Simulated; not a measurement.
A trial cell of SrZrO2, before relaxation:

```cif
data_structure
_symmetry_space_group_name_H-M 'Pmmm'
_symmetry_Int_Tables_number 47
_cell_length_a 2.7133
_cell_length_b 4.5335
_cell_length_c 5.7389
_cell_angle_alpha 90.000
_cell_angle_beta 90.000
_cell_angle_gamma 90.000
_cell_volume 70.59
loop_
_atom_site_label
_atom_site_type_symbol
_atom_site_symmetry_multiplicity
_atom_site_Wyckoff_symbol
_atom_site_fract_x
_atom_site_fract_y
_atom_site_fract_z
_atom_site_occupancy
Sr1 Sr 1 a 0.00000 0.00000 0.00000 1
Zr1 Zr 1 h 0.50000 0.50000 0.50000 1
O1 O 2 m 0.00000 0.61458 0.00000 1
```

The calculation used DFT PBE, scalar-relativistic, plane waves, PAW. Cutoff 420 eV, Gaussian smearing, Γ-centred meshes. Cell and atoms relax first on a coarse mesh and then on a finer one. In between, the cell is made exact in the group found at 0.06 Å. In metals the finer mesh still leaves noise of several meV/atom or more. The steps can't lower the symmetry of their start. No spin polarisation.

A guess keeps its type if space group and coordination stay and the shape of the cell changes little (axis ratios within about 15 %, angles within 6°); the volume may change.

**Question.** Does it keep its structure type, or change into something else?

**Answer.** It doesn't keep its type. The symmetry goes from Pmmm (No. 47) to P4/mmm (No. 123). The volume per atom shrinks by 12.7 %, from 17.6 to 15.4 Å³. The shortest distance goes from 1.04 Å (O–O) to 2.35 Å (Sr–O and O–O). Counting neighbours within 15 % of an atom's shortest distance, the start has O 1, Sr 2, Zr 2 and the end O 6, Sr 2, Zr 8. In detail, at the end Sr has 2 O at 2.35 Å and 4 Sr at 2.96 Å; Zr has 8 O at 2.40 Å and 4 Zr at 2.96 Å; O has 1 O at 2.35 Å, 1 Sr at 2.35 Å, 4 Zr at 2.40 Å and 4 O at 2.96 Å.

```cif
data_structure
_symmetry_space_group_name_H-M 'P 1'
_symmetry_Int_Tables_number 1
_cell_length_a 2.9553
_cell_length_b 2.9553
_cell_length_c 7.0562
_cell_angle_alpha 90.000
_cell_angle_beta 90.000
_cell_angle_gamma 90.000
_cell_volume 61.63
loop_
_atom_site_label
_atom_site_type_symbol
_atom_site_fract_x
_atom_site_fract_y
_atom_site_fract_z
_atom_site_occupancy
Sr1 Sr 0.00000 0.00000 0.00000 1
Zr1 Zr 0.50000 0.50000 0.50000 1
O1 O 0.00000 0.00000 0.33337 1
O2 O 0.00000 0.00000 0.66663 1
```

The last run used a 16×16×8 mesh (in the run's order of axes) for its 4-atom cell and Gaussian smearing of 0.10 eV. The cell is a metal run without spin, though a test with spin on the coarse mesh kept 0.4 μB a cell, so a magnetic state probably lies lower. Symmetry constrained the relaxation, so the result can be a saddle point. Another cell of SrZrO2 relaxed alike, in P4/mmm, lies 0.76 eV/atom lower, so this cell isn't the stable form at this level.

Wall times with 4 atoms in the input, where recorded: PBE single point (2 runs), 4.6 to 10 s each; PBE cell relaxation (4 runs), 10 s to 2.4 min each. They ran on one thread of Arm Neoverse V1. Launch command: `dft run input.yaml --threads 1 --pin off --max-ram 2560MiB --backend cpu --events-out ev --progress --plain --runs-dir out`. The times give a sense of scale, and aren't a controlled comparison. The hosts were shared with other jobs. The program was a development build.
